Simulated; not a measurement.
The calculation used DFT PBE, scalar-relativistic, plane waves, PAW. All cells share a 420 eV cutoff and Γ-centred k meshes spaced at most about 0.3 Å⁻¹ (2π included). No spin polarisation.

These are static total energies at zero pressure.

**Question.** Order these relaxed structures of SiGe5C6 by energy, lowest first, with the energy over the lowest of them.
1.

```
Si Ge C
1.0
     2.28447   -6.85113    0.00000
     2.28447    6.85113    0.00000
     0.00000    0.00000    4.56858
Si Ge C
1 5 6
Direct
  0.00000 0.00000 0.50000
  0.83488 0.16512 0.00000
  0.50000 0.50000 0.00000
  0.66578 0.33422 0.50000
  0.16512 0.83488 0.00000
  0.33422 0.66578 0.50000
  0.16148 0.32217 0.74142
  0.83852 0.67783 0.74142
  0.00000 0.50000 0.24735
  0.50000 0.00000 0.75265
  0.67783 0.83852 0.25858
  0.32217 0.16148 0.25858
```

2.

```
Si Ge C
1.0
     3.22189    0.00000    0.00000
    -1.61094    2.79024    0.00000
     0.00000    0.00000   15.90753
Si Ge C
1 5 6
Direct
  0.00000 0.00000 0.50240
  0.66667 0.33333 0.00153
  0.66667 0.33333 0.33825
  0.66667 0.33333 0.66506
  0.00000 0.00000 0.16980
  0.00000 0.00000 0.83326
  0.66667 0.33333 0.12733
  0.66667 0.33333 0.46501
  0.66667 0.33333 0.79081
  0.00000 0.00000 0.29561
  0.00000 0.00000 0.62187
  0.00000 0.00000 0.95907
```

**Answer.** 1 (0 meV/atom), 2 (11 meV/atom). Forms: cell 1 C222; cell 2 P3m1. Counting C atoms around Ge and Si (those within 1.25 times the shortest such distance or 1.15 times the sum of covalent radii): cell 1 has Si 4, Ge 4; cell 2 has Si 4, Ge 4. Both come from invented guesses. Even the lowest of the cells shown lies +0.34 eV/atom against the elements.

Cells relaxed within their symmetry can be saddle points. Some candidate types were left out of the draw beforehand, so a known form may be missing.
